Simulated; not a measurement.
The cell below belongs to a search over invented structures; it isn't taken from experiment.

Input and command of a plane-wave DFT calculation:

```yaml
crystal:
  lattice:
    - [4.48048924, 0.0, 0.0]
    - [0.0, 4.48048924, 0.0]
    - [0.0, 0.0, 5.98941004]
  atoms:
    - { symbol: Pr, position: [0.0, 0.5, 0.0] }
    - { symbol: Pr, position: [0.5, 0.0, 0.5] }
    - { symbol: Sb, position: [0.5, 0.5, 0.25] }
    - { symbol: Sb, position: [0.5, 0.5, 0.75] }
basis:
  ecutwfc: 660
kpoints:
  mp_grid: { grid: [5, 5, 3] }
hamiltonian:
  xc: pbe
  pseudopotentials:
    kind: paw
    paw: { Pr: "pseudopotentials/pbe/nc/lanthanide_3plus/Pr.nc.paw" }
scf:
  occupations: { method: gaussian, width: 0.2 }
  lower_state_search: "off"
output:
  forces: true
  stress: true
  eigenvalues: true
relax:
  adjacent_minimum: "off"
  f_tol: 0.08
  max_steps: 16
  cell: { stress_tol: 0.8 }
```

```bash
dft run input.yaml --threads 1 --pin off --max-ram 2816MiB --backend cpu --events-out ev --progress --plain --runs-dir out
```

Processor: Arm Neoverse V2, 1 thread, on a host shared with other jobs.

How long does it run, and how much memory does it take?

About 80 s, peak memory 0.52 GiB. It solves 32 bands at 12 k points (after reduction by symmetry) with about 6857 plane waves (on the last cell), in 79 SCF iterations over 12 ionic steps.

With its 4f electrons in the core of a norm-conserving potential, the lanthanide is trivalent by construction, without f bands, f moments or other valences.
